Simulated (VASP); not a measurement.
Here is a VASP 6.6.1 calculation.

Contents of POSCAR:

```
Cu2O
1.0
    0.0000000000      2.5462829316      2.5462829316
    2.5462829316      0.0000000000      2.5462829316
    2.5462829316      2.5462829316      0.0000000000
O Cu
1 2
Direct
    0.0000000000      0.0000000000      0.0000000000
    0.2500000000      0.2500000000      0.2500000000
    0.7500000000      0.7500000000      0.7500000000
```

File INCAR.step1:

```
SYSTEM = Cu2O
PREC = Accurate
ENCUT = 520
EDIFF = 1E-5
ISMEAR = -1
SIGMA = 0.02
LREAL = .FALSE.
LASPH = .TRUE.
NELM = 100
ALGO = Normal
ISIF = 2
LWAVE = .TRUE.
LCHARG = .FALSE.
NBANDS = 21
GGA = PE
```

File INCAR.step2:

```
SYSTEM = Cu2O
PREC = Accurate
ENCUT = 520
EDIFF = 1E-6
ISMEAR = -1
SIGMA = 0.02
LREAL = .FALSE.
LASPH = .TRUE.
NELM = 100
ALGO = Normal
ISIF = 2
LWAVE = .FALSE.
LCHARG = .FALSE.
GGA = PE
LHFCALC = .TRUE.
HFSCREEN = 0.2079
PRECFOCK = Normal
NBANDS = 21
ISTART = 1
```

File KPOINTS:

```
regular mesh
0
G
  4 4 4
  0 0 0
```

Potentials or basis: VASP PAW PBE potentials, release 64 (O, Cu).

Launch:

```console
$ cat potpaw_PBE.64/O/POTCAR potpaw_PBE.64/Cu/POTCAR > POTCAR
$ cp INCAR.step1 INCAR
$ mpirun -np 1 vasp_std > vasp.out
$ cp INCAR.step2 INCAR
$ mpirun -np 1 vasp_std > vasp.out
```

Q: Predict the band gap on the k mesh.

A: None (metal or under the smearing width).

Q: Predict the pressure.

A: 2.7 GPa.

Caveat: the k mesh is coarse (spacing up to 0.53 Å⁻¹), so the values aren't converged, least of all with exact exchange; the PAW data sets were made with another functional, which shifts forces and pressure a little; the run has no spin polarisation.

The HSE06 single point behind this (3 atoms in its input) took 8.9 min of wall time on one MPI rank of Intel Xeon 6975P-C (Granite Rapids). The host was shared, so the time is rough.
